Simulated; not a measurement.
Input, command and steps of a relaxation.

```yaml
crystal:
  lattice:
    - [5.1652222549, 0.0, 0.0]
    - [-2.5826111274, 4.4732136889, 0.0]
    - [0.0, 0.0, 3.7041042058]
  atoms:
    - { symbol: Ba, position: [0.3333333333, 0.6666666667, 0.4783] }
    - { symbol: Ba, position: [0.6666666667, 0.3333333333, 0.5217] }
    - { symbol: Cu, position: [0.0, 0.0, 0.0] }
basis:
  ecutwfc: 420
kpoints:
  mp_grid: { grid: [6, 6, 6] }
hamiltonian:
  xc: pbe
scf:
  occupations: { method: gaussian, width: 0.1 }
  lower_state_search: "off"
output:
  forces: true
  stress: true
  eigenvalues: true
relax:
  adjacent_minimum: "off"
  f_tol: 0.04
  max_steps: 70
  cell: { stress_tol: 0.4 }
```

```bash
dft run input.yaml --threads 1 --pin off --max-ram 2560MiB --backend cpu --events-out ev --progress --plain --runs-dir out
```

Level of theory: DFT PBE, scalar-relativistic, plane waves, PAW.

Of 32 frames 10 are shown, positions in Å and forces in eV/Å; the SCF threshold varies from step to step. Steps run on the plane waves of an earlier cell, with a Pulay correction in the pressure. The basis is chosen afresh for the last frame, the zero of the energies, and at times for earlier ones too; energy and pressure step there, also at an unchanged geometry. Here that happened at steps 11 (-20 meV/atom, 0.9 GPa), 17 (-11 meV/atom, 0.4 GPa), 26 (-15 meV/atom, 0.5 GPa); the frames before carry an error of that size.

```xyz
3
Lattice="5.1652 0.0000 0.0000 -2.5826 4.4732 0.0000 0.0000 0.0000 3.7041" Properties=species:S:1:pos:R:3:forces:R:3 pbc="T T T" step=1 free_energy_over_end_meV_per_atom=622.11 pressure_GPa=6.84
Ba    0.0000    2.9821    1.7717    0.0000    0.0000   -0.3308
Ba    2.5826    1.4911    1.9324    0.0000    0.0000    0.3308
Cu    0.0000    0.0000    0.0000    0.0000    0.0000    0.0000
3
Lattice="5.6546 0.0000 0.0000 -2.8273 4.8971 0.0000 0.0000 0.0000 3.7027" Properties=species:S:1:pos:R:3:forces:R:3 pbc="T T T" step=4 free_energy_over_end_meV_per_atom=357.14 pressure_GPa=0.88
Ba    0.0000    3.2647    1.3167    0.0000    0.0000   -0.3116
Ba    2.8273    1.6324    2.3860    0.0000    0.0000    0.3116
Cu    0.0000    0.0000    0.0000    0.0000    0.0000    0.0000
3
Lattice="5.4383 0.0000 0.0000 -2.7191 4.7097 0.0000 0.0000 0.0000 4.4360" Properties=species:S:1:pos:R:3:forces:R:3 pbc="T T T" step=8 free_energy_over_end_meV_per_atom=189.03 pressure_GPa=-0.53
Ba    0.0000    3.1398    1.2053    0.0000    0.0000   -0.1036
Ba    2.7191    1.5699    3.2307    0.0000    0.0000    0.1036
Cu    0.0000    0.0000    0.0000    0.0000    0.0000    0.0000
3
Lattice="5.3083 0.0000 0.0000 -2.6542 4.5972 0.0000 0.0000 0.0000 4.5013" Properties=species:S:1:pos:R:3:forces:R:3 pbc="T T T" step=11 free_energy_over_end_meV_per_atom=162.08 pressure_GPa=1.06
Ba    0.0000    3.0648    1.1947    0.0000    0.0000    0.0155
Ba    2.6542    1.5324    3.3066    0.0000    0.0000   -0.0155
Cu    0.0000    0.0000    0.0000    0.0000    0.0000    0.0000
3
Lattice="5.1907 0.0000 0.0000 -2.5953 4.4953 0.0000 0.0000 0.0000 5.2366" Properties=species:S:1:pos:R:3:forces:R:3 pbc="T T T" step=15 free_energy_over_end_meV_per_atom=119.05 pressure_GPa=0.14
Ba    0.0000    2.9968    1.3249    0.0000    0.0000   -0.0394
Ba    2.5953    1.4984    3.9117    0.0000    0.0000    0.0394
Cu    0.0000    0.0000    0.0000    0.0000    0.0000    0.0000
3
Lattice="5.1212 0.0000 0.0000 -2.5606 4.4351 0.0000 0.0000 0.0000 5.6022" Properties=species:S:1:pos:R:3:forces:R:3 pbc="T T T" step=18 free_energy_over_end_meV_per_atom=95.65 pressure_GPa=0.44
Ba    0.0000    2.9567    1.3740    0.0000    0.0000   -0.0054
Ba    2.5606    1.4784    4.2282    0.0000    0.0000    0.0054
Cu    0.0000    0.0000    0.0000    0.0000    0.0000    0.0000
3
Lattice="4.9583 0.0000 0.0000 -2.4791 4.2940 0.0000 0.0000 0.0000 6.3313" Properties=species:S:1:pos:R:3:forces:R:3 pbc="T T T" step=22 free_energy_over_end_meV_per_atom=51.75 pressure_GPa=0.16
Ba    0.0000    2.8626    1.5089    0.0000    0.0000    0.0063
Ba    2.4791    1.4313    4.8224    0.0000    0.0000   -0.0063
Cu    0.0000    0.0000    0.0000    0.0000    0.0000    0.0000
3
Lattice="4.8566 0.0000 0.0000 -2.4283 4.2059 0.0000 0.0000 0.0000 6.6266" Properties=species:S:1:pos:R:3:forces:R:3 pbc="T T T" step=25 free_energy_over_end_meV_per_atom=43.51 pressure_GPa=-0.01
Ba    0.0000    2.8039    1.5779    0.0000    0.0000    0.0002
Ba    2.4283    1.4020    5.0487    0.0000    0.0000   -0.0002
Cu    0.0000    0.0000    0.0000    0.0000    0.0000    0.0000
3
Lattice="4.7504 0.0000 0.0000 -2.3752 4.1139 0.0000 0.0000 0.0000 7.1729" Properties=species:S:1:pos:R:3:forces:R:3 pbc="T T T" step=29 free_energy_over_end_meV_per_atom=5.55 pressure_GPa=0.14
Ba    0.0000    2.7426    1.7132    0.0000    0.0000   -0.1009
Ba    2.3752    1.3713    5.4597    0.0000    0.0000    0.1009
Cu    0.0000    0.0000    0.0000    0.0000    0.0000    0.0000
3
Lattice="4.7291 0.0000 0.0000 -2.3645 4.0955 0.0000 0.0000 0.0000 7.4236" Properties=species:S:1:pos:R:3:forces:R:3 pbc="T T T" step=32 free_energy_over_end_meV_per_atom=0.00 pressure_GPa=0.06
Ba    0.0000    2.7303    1.7252    0.0000    0.0000    0.0004
Ba    2.3645    1.3652    5.6984    0.0000    0.0000   -0.0004
Cu    0.0000    0.0000    0.0000    0.0000    0.0000    0.0000
```

The start puts this composition into another compound's structure type, which needn't suit it. The cell swells from 28.5 to 47.9 Å³ an atom, so the end can be far from any stable crystal. At the end the space group is P-3m1 (tolerance 0.05 Å).

Time: 4.7 min on 1 thread of Arm Neoverse V1, on a shared host, peak memory 0.45 GiB.

The k mesh is coarse.